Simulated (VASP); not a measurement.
Y (an interface model):

```xyz
8
Lattice="3.6447 0.0000 0.0000 -1.8223 3.1564 0.0000 0.0000 0.0000 22.8226" Properties=species:S:1:pos:R:3 pbc="T T T"
Y     0.0000    0.0000    0.0109
Y     0.0000    2.1042    2.8528
Y     0.0000    0.0000    5.6947
Y     0.0000    2.1042    8.5585
Y     1.8223    1.0521   11.4222
Y     0.0000    2.1042   14.2641
Y     1.8223    1.0521   17.1060
Y     0.0000    2.1042   19.9697
```

The cell was built by a generator and needn't be a form met in nature.

Base run:

| Item | Value |
| --- | --- |
| Program | VASP 6.6.1 |
| Functional | PBE |
| Potentials or basis | VASP PAW PBE potentials, release 64 (Y_sv) |
| Cutoff | 520 eV |
| k mesh | 15 × 15 × 4 |
| Occupations | methfessel-paxton, width 0.1 eV |
| Spin | no spin polarisation |

Its results: band gap on the k mesh none (metal or under the smearing width); pressure -0.4 GPa.

Q: The run is repeated on the same cell with these changes: dispersion from none to D3(BJ). What comes out?

A: Band gap on the k mesh none (metal or under the smearing width); pressure -2.0 GPa.

Dispersion adds attraction, which lowers the pressure at fixed volume and, as a term added to the energy, leaves the levels alone.

Wall times with 8 atoms in the input: PBE+D3(BJ) single point, 9.3 min; PBE single point, 9.9 min. They ran on 2 MPI ranks of Intel Xeon 6975P-C (Granite Rapids). Launch command: `mpirun -np 2 vasp_std > vasp.out`. The times give a sense of scale, and aren't a controlled comparison. The hosts were shared with other jobs.
